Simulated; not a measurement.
**Relaxing an invented Hf2S structure**

These are results of an electronic-structure code, DFT PBE, scalar-relativistic, plane waves, PAW, not measurements. Cutoff 420 eV, Gaussian smearing, Γ-centred meshes. Cell and atoms relax first on a coarse mesh, the cell is then made exact in the group found at 0.06 to 0.08 Å, and last on a converged mesh; the steps can't lower the symmetry of their start. No spin polarisation.

The cell of Hf2S is invented: species swapped into a database cell of BaGe2 (I4_1/amd, No. 141), with S on the Ba sites and Hf on the Ge sites. The dimensions are guesses.

Space group I4_1/amd:1 (No. 141). a = 4.521 Å, b = 4.521 Å, c = 13.874 Å, α = 90.00°, β = 90.00°, γ = 90.00°
| atom | site | symmetry | x | y | z |
| --- | --- | --- | --- | --- | --- |
| Hf | 8e | 2mm. | 0.5000 | 0.0000 | 0.3329 |
| S | 4a | -4m2 | 0.0000 | 0.0000 | 0.0000 |

Energies over the elements count from the elements' standard structures at the same level, with no fitted energy shifts.

Question: Where does the relaxation end?

Answer: The symmetry stays I4_1/amd (No. 141). The volume per atom shrinks by 18.1 %, from 23.6 to 19.4 Å³. The shortest distance goes from 2.30 Å (Hf–Hf) to 2.55 Å (Hf–S). The ratio c/a of the conventional cell changes by a factor of 0.53. Conventional cell: a = 5.227 Å, c = 8.499 Å. Hf has 3 S at 2.55–2.65 Å, 2 Hf at 2.91 Å, 5 Hf at 3.37–3.40 Å and 6 Hf at 3.79–3.96 Å; S has 6 Hf at 2.55–2.65 Å.

```
Hf S
1.0
    -2.61370    2.61370    4.24954
     2.61370   -2.61370    4.24954
     2.61370    2.61370   -4.24954
Hf S
4 2
Cartesian
  2.6137 0.0000 3.8249
  0.0000 0.0000 5.9497
  2.6137 0.0000 0.4247
  0.0000 0.0000 2.5494
  0.0000 0.0000 0.0000
  0.0000 2.6137 2.1248
```

Question: How does it come out in energy, and is it a metal?

Answer: The energy over the elements is −0.89 eV/atom and the gap on the 8×8×8 mesh of the 6-atom cell is 0 eV (a metal).

The last run used Gaussian smearing of 0.10 eV. Spin–orbit coupling, which can matter for Hf, is left out. The reference form of S is held partly by dispersion forces, which this level lacks. Symmetry constrained the relaxation, so the result can be a saddle point. Another cell of the same search, in P6_3/mmc, lies 140 meV/atom lower, so this cell isn't the stable form at this level.

Time and hardware: 4 of the runs behind this (inputs of 6 atoms; 1 unconverged or failed) lasted 89 s to 4.3 min of wall time each, on one thread of Arm Neoverse V1. Launch command: `dft run input.yaml --threads 1 --pin off --max-ram 2560MiB --backend cpu --events-out ev --progress --plain --runs-dir out`. The hosts were shared, so the times are rough. The program was a development build.
